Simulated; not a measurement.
Molecular dynamics on a 1×1×1 supercell (4 atoms) of KYSe2 (ordering on rocksalt), relaxed with r2SCAN. Forces come from r2SCAN: Langevin thermostat and barostat (NPT), 200 K, steps of 1.5 fs. Computed, non-magnetic; the trajectory is short and the cell small, so nothing here is a converged average. The structure comes from a prototype and may be hypothetical.

```yaml
crystal:
  lattice:
    - [2.100136836, 1.2125145676, 7.6103941326]
    - [-2.100136836, 1.2125145676, 7.6103941326]
    - [0.0, -2.4250291352, 7.6103941326]
  atoms:
    - { symbol: K, position: [1.0, 0.0, 0.0] }
    - { symbol: "Y", position: [0.5, 0.5, 0.5] }
    - { symbol: Se, position: [0.2354262156, 0.2354262156, 0.2354262156] }
    - { symbol: Se, position: [0.7645737844, 0.7645737844, 0.7645737844] }
kpoints:
  mp_grid: { grid: [4, 4, 4] }
hamiltonian:
  xc: r2scan
scf:
  occupations: { method: fermi_dirac, width: 0.02 }
md:
  ensemble: npt_langevin
  temperature: 200
  timestep: 1.5
  n_steps: 40
  initial_velocities: maxwell_boltzmann
  seed: 443
```

Run as `dft run input.yaml --threads 4 --pin off --max-ram 3686MiB --backend cpu --events-out ev --progress --plain --runs-dir out`. It took 4.4 min on 4 threads of Arm Neoverse V1, with other jobs on the host, load about 0.7 per core; peak host memory 0.79 GiB.

| step | t (fs) | T (K) | free energy F from step 0 (meV/atom) | kinetic energy (meV/atom) | pressure (GPa) | volume (Å³/atom) | largest force (eV/Å) |
| --- | --- | --- | --- | --- | --- | --- | --- |
| 0 | 0 | 150 | 0.0 | 19.4 | 0.12 | 29.07 | 0.00 |
| 1 | 1.5 | 155 | 0.0 | 20.1 | 0.14 | 29.06 | 0.05 |
| 2 | 3 | 160 | 0.2 | 20.6 | 0.19 | 29.05 | 0.10 |
| 3 | 4.5 | 144 | 0.4 | 18.7 | 0.26 | 29.01 | 0.14 |
| 4 | 6 | 142 | 0.8 | 18.4 | 0.36 | 28.96 | 0.18 |
| 5 | 7.5 | 156 | 1.2 | 20.1 | 0.47 | 28.91 | 0.22 |
| 6 | 9 | 156 | 1.7 | 20.1 | 0.57 | 28.87 | 0.26 |
| 7 | 10.5 | 157 | 2.4 | 20.3 | 0.68 | 28.81 | 0.30 |
| 8 | 12 | 149 | 3.1 | 19.3 | 0.79 | 28.76 | 0.33 |
| 9 | 13.5 | 135 | 3.8 | 17.5 | 0.87 | 28.72 | 0.37 |
| 10 | 15 | 134 | 4.5 | 17.3 | 0.93 | 28.70 | 0.40 |
| 11 | 16.5 | 108 | 5.1 | 14.0 | 0.94 | 28.70 | 0.42 |
| 12 | 18 | 111 | 5.6 | 14.3 | 0.97 | 28.70 | 0.45 |
| 13 | 19.5 | 102 | 6.3 | 13.2 | 1.01 | 28.69 | 0.47 |
| 14 | 21 | 91 | 6.9 | 11.8 | 1.06 | 28.68 | 0.49 |
| 15 | 22.5 | 95 | 7.6 | 12.3 | 1.11 | 28.67 | 0.51 |
| 16 | 24 | 87 | 8.1 | 11.3 | 1.15 | 28.67 | 0.52 |
| 17 | 25.5 | 89 | 8.5 | 11.5 | 1.17 | 28.69 | 0.53 |
| 18 | 27 | 109 | 8.8 | 14.1 | 1.17 | 28.71 | 0.53 |
| 19 | 28.5 | 107 | 9.0 | 13.8 | 1.14 | 28.76 | 0.53 |
| 20 | 30 | 113 | 9.2 | 14.5 | 1.10 | 28.81 | 0.53 |
| 21 | 31.5 | 138 | 9.3 | 17.8 | 1.06 | 28.86 | 0.53 |
| 22 | 33 | 151 | 9.5 | 19.5 | 1.00 | 28.93 | 0.53 |
| 23 | 34.5 | 145 | 9.8 | 18.7 | 0.95 | 28.99 | 0.52 |
| 24 | 36 | 146 | 10.2 | 18.8 | 0.92 | 29.03 | 0.52 |
| 25 | 37.5 | 124 | 10.5 | 16.0 | 0.89 | 29.08 | 0.51 |
| 26 | 39 | 134 | 10.9 | 17.3 | 0.86 | 29.12 | 0.50 |
| 27 | 40.5 | 93 | 11.1 | 12.0 | 0.81 | 29.17 | 0.50 |
| 28 | 42 | 90 | 11.2 | 11.6 | 0.75 | 29.22 | 0.50 |
| 29 | 43.5 | 80 | 11.0 | 10.3 | 0.65 | 29.29 | 0.49 |
| 30 | 45 | 108 | 10.8 | 13.9 | 0.53 | 29.38 | 0.47 |
| 31 | 46.5 | 91 | 10.6 | 11.8 | 0.38 | 29.47 | 0.46 |
| 32 | 48 | 93 | 10.5 | 12.0 | 0.23 | 29.58 | 0.44 |
| 33 | 49.5 | 68 | 10.5 | 8.8 | 0.05 | 29.69 | 0.42 |
| 34 | 51 | 83 | 10.7 | 10.7 | -0.12 | 29.81 | 0.40 |
| 35 | 52.5 | 83 | 11.0 | 10.7 | -0.27 | 29.92 | 0.39 |
| 36 | 54 | 54 | 11.4 | 6.9 | -0.43 | 30.03 | 0.38 |
| 37 | 55.5 | 35 | 11.9 | 4.5 | -0.57 | 30.13 | 0.37 |
| 38 | 57 | 55 | 12.5 | 7.1 | -0.67 | 30.22 | 0.36 |
| 39 | 58.5 | 63 | 13.1 | 8.1 | -0.76 | 30.30 | 0.35 |
| 40 | 60 | 46 | 13.7 | 6.0 | -0.86 | 30.37 | 0.35 |

The temperature starts at 150 K, is lowest at step 37 (35 K, 55.5 fs) and ends at 46 K. The thermostat hasn't had time to restore it. The atoms start on their lattice sites with kinetic energy alone, so much of it first passes into potential energy. The first value is 3/4 of the setting, since velocities are drawn without the motion of the centre of mass and T is counted over all atoms.

Positions (Å) and forces (eV/Å) at step 40:
```
cell (Å): 2.131 1.230 7.723; -2.131 1.230 7.723; 0.000 -2.461 7.723
K    2.074   1.319   7.713     0.031  -0.089   0.083
Y   -0.025  -0.060  11.613     0.001   0.259  -0.139
Se  -0.028  -0.010   5.400     0.001  -0.026   0.347
Se  -0.021   0.021  17.806    -0.033  -0.144  -0.291
```
